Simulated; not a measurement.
Recipe of this trial structure of SiS2: close-packed anion layers stacked AB, with sites between them filled layer by layer (P-3m1, No. 164) (elements of the layers in order: S S). Its size is a rough estimate.

```
Si S
1.0
     3.22119    0.00000    0.00000
    -1.61060    2.78963    0.00000
     0.00000    0.00000    5.68876
Si S
1 2
Direct
  0.00000 0.00000 0.50000
  0.33333 0.66667 0.73323
  0.66667 0.33333 0.26677
```

Computed with DFT PBE+D3(BJ), scalar-relativistic, plane waves, PAW. Cutoff 420 eV, Gaussian smearing, Γ-centred meshes. Cell and atoms relax on a converged mesh. The steps can't lower the symmetry of their start. No spin polarisation.

A guess keeps its type if space group and coordination stay and the shape of the cell changes little (axis ratios within about 15 %, angles within 6°); the volume may change.

**Question.** Does this structure survive the relaxation?

**Answer.** It keeps its type. The symmetry stays P-3m1 (No. 164). The end has the cadmium iodide type. The volume per atom grows by 4.0 %, from 17.0 to 17.7 Å³. The shortest distance goes from 2.28 Å (Si–S) to 2.30 Å (Si–S). The ratio c/a of the conventional cell changes by a factor of 1.00. Counting neighbours within 15 % of an atom's shortest distance, the start has S 3, Si 6 and the end S 3, Si 6.

The last run used a 12×12×6 mesh (in the run's order of axes) for its 3-atom cell and Gaussian smearing of 0.02 eV. A structure relaxed within its symmetry needn't be a true minimum.

Wall times with 3 atoms in the input, where recorded: PBE+D3(BJ) single point, 1.2 s; PBE+D3(BJ) cell relaxation, 22 s. They ran on one thread of Intel Xeon Platinum 8488C (Sapphire Rapids). Launch command: `dft run input.yaml --threads 1 --pin off --max-ram 2048MiB --backend cpu --events-out ev --progress --plain --runs-dir out`. The times give a sense of scale, and aren't a controlled comparison. The hosts were shared with other jobs. The program was a development build.
